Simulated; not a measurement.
## W started on a Si site in α-quartz SiO2, 72 atoms, charge −1

All numbers come from an electronic-structure code (PAW, plane waves, no spin–orbit coupling) at the single k point (¼, ¼, ¼) without its symmetry partners. The atoms were relaxed with PBEsol in a fixed cell; other functionals are single points on those atoms unless said otherwise. The valence top and gap of the host come from its small cell on a dense mesh, with the band extrema sought between the mesh points, lined up by the mean potential, PBEsol gap 5.72 eV, HSE06 gap 7.67 eV. The charge correction uses an assumed dielectric constant of 4.5.

Relaxed structure:

```
Si W O
1.0
     9.90164    0.00000    0.00000
    -4.95082    8.57507    0.00000
     0.00000    0.00000   10.88588
Si W O
23 1 48
Direct
  0.24070 0.00859 0.17008
  0.23309 0.01148 0.65005
  0.23400 0.49768 0.16865
  0.24447 0.50241 0.67851
  0.72990 0.99286 0.15876
  0.72850 0.99697 0.66527
  0.74163 0.50407 0.16432
  0.74474 0.49839 0.66630
  0.99749 0.22265 0.32814
  0.99539 0.23409 0.83085
  0.00577 0.73983 0.33385
  0.01055 0.73576 0.82603
  0.50382 0.24795 0.33493
  0.49382 0.23615 0.82864
  0.50151 0.72923 0.33012
  0.49996 0.74490 0.84200
  0.26410 0.26838 0.99796
  0.26942 0.77009 0.00607
  0.27310 0.76599 0.49914
  0.75673 0.25946 0.99679
  0.76926 0.26407 0.49637
  0.77445 0.77029 0.99153
  0.76518 0.76137 0.49969
  0.23464 0.22981 0.52909
  0.21046 0.13829 0.10543
  0.10912 0.09719 0.64810
  0.21087 0.63659 0.11233
  0.21844 0.62389 0.59689
  0.69688 0.12382 0.10070
  0.70162 0.12909 0.60131
  0.72183 0.64029 0.09917
  0.71668 0.63223 0.60677
  0.37560 0.08292 0.27308
  0.35307 0.08028 0.77014
  0.36295 0.56483 0.27766
  0.34936 0.58468 0.79933
  0.85410 0.06685 0.26937
  0.85610 0.07272 0.77460
  0.87467 0.57874 0.27044
  0.87193 0.56775 0.77676
  0.43157 0.31025 0.43575
  0.42603 0.30324 0.93419
  0.43368 0.79712 0.43304
  0.43950 0.81179 0.95238
  0.92978 0.28244 0.43968
  0.91932 0.29180 0.93627
  0.92891 0.79668 0.43891
  0.93403 0.80276 0.92527
  0.12398 0.17542 0.37422
  0.12646 0.20674 0.89631
  0.13682 0.70887 0.39472
  0.13809 0.70809 0.89919
  0.64197 0.21901 0.38806
  0.62140 0.20141 0.89334
  0.63516 0.70180 0.39111
  0.63464 0.71102 0.89124
  0.07108 0.36058 0.22483
  0.07251 0.36821 0.72569
  0.07884 0.87372 0.22894
  0.08633 0.84673 0.70992
  0.57802 0.37668 0.22406
  0.58132 0.36664 0.72342
  0.57106 0.85047 0.21544
  0.56607 0.86574 0.72721
  0.29409 0.43038 0.05886
  0.33871 0.43181 0.60567
  0.29491 0.93112 0.06384
  0.30842 0.92686 0.56146
  0.79346 0.42225 0.05996
  0.80727 0.42736 0.56038
  0.80153 0.93129 0.05278
  0.78385 0.91899 0.56031
```

Chemical potentials μ are those of reference phases of the elements at zero temperature by the same functional (the usual solids, diamond for C, grey Sn, and the molecules H2, N2, O2, F2, Cl2, Br2 and S8).

| functional | E(defect) − E(host) − Σ nμ + q·E_VBM (eV) | monopole (eV) | alignment (eV) | formation energy at E_F = VBM (eV) | moment (μB) | wall time, shared host |
| --- | --- | --- | --- | --- | --- | --- |
| PBEsol | 10.88 | 0.47 | -0.31 | 11.04 | 1.0 | 2.7 min on NVIDIA H100 (relaxation) |

Question: Estimate the formation energy and moment that HSE06 gives on these atoms.

Answer: 12.71 eV at E_F = VBM (12.55 eV before the monopole term 0.47 eV and the alignment -0.31 eV), moment 1.0 μB.

HSE06 one-electron levels near the gap (the ten most localised at most), from the host's valence top, not corrected for the charge's images:

```csv
level (eV),spin,filling,atoms sharing it,element of the atom with most weight
0.38,down,1.00,3.9,O
3.37,up,1.00,4.2,W
3.60,down,1.00,4.3,W
4.60,up,1.00,2.5,W
7.21,up,0.00,2.7,W
7.46,down,0.00,3.0,W
7.59,down,0.00,2.7,W
7.60,up,0.00,3.6,W
7.87,up,0.00,4.8,W
7.96,down,0.00,4.5,W
```

All elements are taken at their own reference at once; growth conditions shift these energies, within the limits that competing phases set.

One k point and a cell of this size can leave errors of several tenths of an eV in such numbers.
